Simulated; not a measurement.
Formation energy of ScTe (antiNiAs structure)

Level of theory: DFT, PBE, scalar-relativistic, no spin polarisation; plane waves to 420 eV with PAW datasets, 10×10×6 k-mesh, Gaussian smearing of 0.05 eV; PAW files: the program's generated set soft_2.

The compound is reported in the structure type of the start.

It takes space group P6_3/mmc (No. 194, hexagonal). The conventional cell has a = 3.987 Å, b = 3.987 Å, c = 7.497 Å, α = 90.00°, β = 90.00°, γ = 120.00°. Sc (site symmetry -6m2) has 6 Te at 2.97 Å as nearest neighbours. Te (site symmetry -3m) has 6 Sc at 2.97 Å as nearest neighbours. (Shells end 15 % past the nearest neighbour.)

The elements were computed in their standard states with the same datasets, cutoff and functional. Absolute energies hang on the potentials; compare differences alone.

Energy of the relaxed cell (4 atoms, smearing extrapolated to zero): -18235.665 eV. Elements, in eV/atom: Sc -2135.809, Te -6979.958.

**Question.** What is the formation energy?

**Answer.** [-18235.665 − (2 × -2135.809 + 2 × -6979.958)] / 4 = -1.03 eV/atom, or -100 kJ per mole of atoms.

The value is for 0 K, without zero-point energy. A negative value shows stability against the elements alone, not against other compounds or structures.

A formal count (Sc³⁺, Te²⁻) leaves 1 electron a formula unit beyond the anions' closed shells. It goes into the bands above the anion p states, which fits the metal found.

No spin–orbit coupling, a notable omission for heavy elements.

Time and hardware: the PBE single point behind this (4 atoms in its input) took 44 s of wall time on 2 threads of Arm Neoverse V1, with a peak memory of 0.62 GiB. Launch command: `dft run input.yaml --threads 2 --pin off --max-ram 2662MiB --backend cpu --events-out ev --progress --plain --runs-dir out`. The host was shared, and the program was a development build.
